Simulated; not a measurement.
Input deck for the program, then the block of the output on the nuclei.

The cell is an entry of the Crystallography Open Database (COD), its atoms then relaxed with PBE in this cell.

```yaml
crystal:
  lattice:
    - [0.0, 5.032, 5.032]
    - [5.032, 0.0, 5.032]
    - [5.032, 5.032, 0.0]
  atoms:
    - { symbol: Sn, position: [0.0, 0.0, 0.0] }
    - { symbol: H, position: [0.3092022321, 0.3092022321, 0.3092022321] }
    - { symbol: H, position: [0.9276066963, 0.6907977679, 0.6907977679] }
    - { symbol: H, position: [0.3092022321, 0.3092022321, 0.0723933037] }
    - { symbol: H, position: [0.6907977679, 0.9276066963, 0.6907977679] }
    - { symbol: H, position: [0.0723933037, 0.3092022321, 0.3092022321] }
    - { symbol: H, position: [0.6907977679, 0.6907977679, 0.6907977679] }
    - { symbol: H, position: [0.3092022321, 0.0723933037, 0.3092022321] }
    - { symbol: H, position: [0.6907977679, 0.6907977679, 0.9276066963] }
    - { symbol: "N", position: [0.25, 0.25, 0.25] }
    - { symbol: "N", position: [0.75, 0.75, 0.75] }
    - { symbol: Cl, position: [0.24488985, 0.75511015, 0.24488985] }
    - { symbol: Cl, position: [0.24488985, 0.75511015, 0.75511015] }
    - { symbol: Cl, position: [0.75511015, 0.24488985, 0.75511015] }
    - { symbol: Cl, position: [0.75511015, 0.24488985, 0.24488985] }
    - { symbol: Cl, position: [0.24488985, 0.24488985, 0.75511015] }
    - { symbol: Cl, position: [0.75511015, 0.75511015, 0.24488985] }
kpoints:
  mp_grid: { grid: [5, 5, 5] }
scf:
  occupations: { method: fermi_dirac, width: 0.02 }
hamiltonian:
  xc: r2scan
  pseudopotentials: { kind: paw }
output:
  forces: true
  stress: true
  populations: true
  efg:
    quadrupole_moments_barn: { Sn: -0.132, H: 0.00285783, "N": 0.02044, Cl: -0.08112 }
    contact_densities: true
  write_density: true
  write_potential: true
  elf: true
  volumetric_format: npy
```

The quadrupole moment typed for Sn is that of the 23.9 keV Mössbauer state of ¹¹⁹Sn; the ground state has I = 1/2 and no quadrupole moment.

```sh
dft run input.yaml --threads 1 --pin off --max-ram 2560MiB --backend cpu --events-out ev --progress --plain --runs-dir out
```

Of the output, the block on the nuclei alone is shown; the set-up, the SCF iterations, energies, forces and stress are cut. One atom of each set with nearly equal values is shown.

```
--- PAW observables at the nuclei: V_zz in 10²¹ V/m², potentials from the cell's mean, atoms counted from 1 ---
  atom   1  Sn V_zz =    -0.000000   η = 0.0000   by run symmetry: forbidden   C_q = +0.0000 MHz
            electrostatic potential = -8163.999294 V   contact ρ = 1235485.183790 e/Å³
  atom   2  H  V_zz =    +2.965294   η = 0.0000   by run symmetry: allowed   C_q = +0.2049 MHz
            electrostatic potential = -34.668357 V   contact ρ = 2.919467 e/Å³
  atom  10  N  V_zz =    -0.000000   η = 0.0000   by run symmetry: forbidden   C_q = -0.0000 MHz
            electrostatic potential = -506.230610 V   contact ρ = 1407.428636 e/Å³
  atom  12  Cl V_zz =   +16.434674   η = 0.0000   by run symmetry: allowed   C_q = -32.2362 MHz
            electrostatic potential = -1772.074901 V   contact ρ = 24062.100754 e/Å³
```

The run took 12 s of wall time (11 s of CPU time) and 1.4 GiB at its peak, on 1 thread of AMD EPYC 9R45 (Zen 5) (x86_64; 90 cores open to the job, memory cap 2.5 GiB, no GPU), a shared host with a load of 0.5 a core.

The largest force is 0.3 eV/Å, so the atoms aren't at the calculated equilibrium and relaxing them would move these values. Without spin–orbit coupling (the program notes it for Sn) the gradients can shift by some per cent, and by up to a factor of two, as the program warns. The lattice is static: at room temperature ammonium may turn and average the couplings of its hydrogen.
